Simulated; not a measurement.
The calculation used DFT PBE, scalar-relativistic, plane waves, PAW. All cells share a 420 eV cutoff and Γ-centred k meshes spaced at most about 0.3 Å⁻¹ (about 0.25 or finer for metals, 2π included). No spin polarisation.

These are static total energies at zero pressure.

Two forms of LiSnH3 were relaxed alike.

1.

```yaml
crystal:
  lattice:
    - [5.10025, 0.00000, 0.00000]
    - [-2.55012, 4.41694, 0.00000]
    - [0.00000, 0.00000, 4.43045]
  atoms:
    - { symbol: Li, position: [0.00000, 0.00000, 0.00000] }
    - { symbol: Li, position: [0.00000, 0.00000, 0.50000] }
    - { symbol: Sn, position: [0.33333, 0.66667, 0.75000] }
    - { symbol: Sn, position: [0.66667, 0.33333, 0.25000] }
    - { symbol: H, position: [0.82500, 0.64999, 0.75000] }
    - { symbol: H, position: [0.35001, 0.17500, 0.75000] }
    - { symbol: H, position: [0.82500, 0.17500, 0.75000] }
    - { symbol: H, position: [0.17500, 0.35001, 0.25000] }
    - { symbol: H, position: [0.64999, 0.82500, 0.25000] }
    - { symbol: H, position: [0.17500, 0.82500, 0.25000] }
```

2.

```yaml
crystal:
  lattice:
    - [3.68309, 0.00000, 0.00000]
    - [0.00000, 3.68309, 0.00000]
    - [0.00000, 0.00000, 3.68309]
  atoms:
    - { symbol: Li, position: [0.00000, 0.00000, 0.00000] }
    - { symbol: Sn, position: [0.50000, 0.50000, 0.50000] }
    - { symbol: H, position: [0.50000, 0.00000, 0.00000] }
    - { symbol: H, position: [0.00000, 0.50000, 0.00000] }
    - { symbol: H, position: [0.00000, 0.00000, 0.50000] }
```

Question: Which is lower in energy, and by how much?

Answer: Cell 2 is lower, by 32 meV/atom. Cell 1 has the hexagonal perovskite (2H) type, space group P6_3/mmc (No. 194), 10.0 Å³/atom and no gap on its mesh; cell 2 has the cubic perovskite type, space group Pm-3m (No. 221), 10.0 Å³/atom and no gap. Even the lower one lies +0.25 eV/atom against the reference forms of the elements (uncorrected), so neither is stable at this level. In cell 1, Li is surrounded by 6 H at 1.90 Å and 2 Li at 2.22 Å; Sn has 12 H at 2.55–2.62 Å; H is surrounded by 2 Li at 1.90 Å, 2 H at 2.42 Å and 4 Sn at 2.55–2.62 Å. In cell 2, around Li lie 6 H at 1.84 Å; Sn has 12 H at 2.60 Å; H has 2 Li at 1.84 Å, 4 Sn at 2.60 Å and 8 H at 2.60 Å. Both come from invented guesses.

With hydrogen, zero-point motion can shift such differences by 10 meV/atom or more. Cells relaxed within their symmetry can be saddle points.
